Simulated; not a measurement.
**Polymorphs of ScIn₃SbP**

Level of theory: DFT PBE, scalar-relativistic, plane waves, PAW. All cells share a 420 eV cutoff and Γ-centred k meshes spaced at most about 0.3 Å⁻¹ (about 0.25 or finer for metals, 2π included). No spin polarisation.

The zero of energy is the elements' standard structures at the same level; no fitted shifts are applied. The references include black phosphorus.

Temperature and zero-point effects are left out. Only the structures computed here compete, so a lower one can exist. These runs have no spin–orbit coupling, which can matter for Sb. The reference form of P is held partly by dispersion forces, which this level lacks.

Invented guesses were relaxed alike, and ends that match in structure were merged. ΔE counts from the first row. Coordination counts P or Sb atoms around In and Sc (for each partner element, those within 1.25 times its shortest distance or 1.15 times the sum of covalent radii, where it is the nearest in units of that sum or under 1.3; a plus sign parts groups by distance over the sum of covalent radii; the shortest distance is added where it exceeds 1.18 times the sum of covalent radii; a slash parts the counts of unlike sites). The ends were matched against large subsets of the Crystallography Open Database and the Materials Project, so a missing match doesn't prove that a structure is unreported.

```tsv
#	reached from	type and space group	atoms	Å³/atom	coordination	ΔE (meV/atom)	gap on mesh (eV)	in databases
1	random cell	P4/mmm (No. 123)	6	29.8	Sc 4, In 2/4	0	0.00	no match
2	LaMnAlNi3 type (P-6m2)	P-6m2 (No. 187)	6	26.0	Sc 6, In 4	181	0.00	no match
3	random cell	P4/mmm (No. 123)	6	30.9	Sc 2+8 from 5.8 Å, In 1/8 from 6.5 Å	263	0.00	no match
4	random cell	P4/mmm (No. 123)	6	29.1	Sc 4 from 3.9 Å, In 2/4 from 3.9 Å	320	0.00	no match
```

The lowest: Space group P4/mmm (No. 123), tetragonal, a = 3.952 Å, c = 11.449 Å. Sc is surrounded by 4 Sb at 2.79 Å; In on a site of symmetry 4mm is surrounded by 1 P at 2.70 Å and 1 Sb at 3.02 Å; In on a site of symmetry 4/mmm is surrounded by 4 P at 2.79 Å; around Sb lie 4 Sc at 2.79 Å and 2 In at 3.02 Å; P has 6 In at 2.70–2.79 Å. Its energy over the elements is +0.03 eV/atom. The separate elements lie lower, so it is unstable against them. An observed structure of this formula, if there is one, may be missing.

Space group P4/mmm (No. 123). a = 3.952 Å, b = 3.952 Å, c = 11.449 Å, α = 90.00°, β = 90.00°, γ = 90.00°
| atom | site | symmetry | x | y | z |
| --- | --- | --- | --- | --- | --- |
| Sc | 1d | 4/mmm | 0.5000 | 0.5000 | 0.5000 |
| In | 2g | 4mm | 0.0000 | 0.0000 | 0.2362 |
| In | 1c | 4/mmm | 0.5000 | 0.5000 | 0.0000 |
| Sb | 1b | 4/mmm | 0.0000 | 0.0000 | 0.5000 |
| P | 1a | 4/mmm | 0.0000 | 0.0000 | 0.0000 |

The second: Space group P-6m2 (No. 187), hexagonal, a = 5.719 Å, c = 5.509 Å. Sc has 3 P at 3.30 Å and 3 Sb at 3.30 Å; around In lie 4 In at 2.83–2.89 Å, 2 P at 3.20 Å and 2 Sb at 3.22 Å; Sb is surrounded by 6 In at 3.22 Å, 3 P at 3.30 Å and 3 Sc at 3.30 Å; P has 6 In at 3.20 Å, 3 Sb at 3.30 Å and 3 Sc at 3.30 Å. Counting P or Sb atoms around In and Sc, the first has Sc 4, In 2/4 and the second has Sc 6, In 4. Cells relaxed within their symmetry can be saddle points. Some types were kept out of the candidates beforehand, so the set may lack a known form.
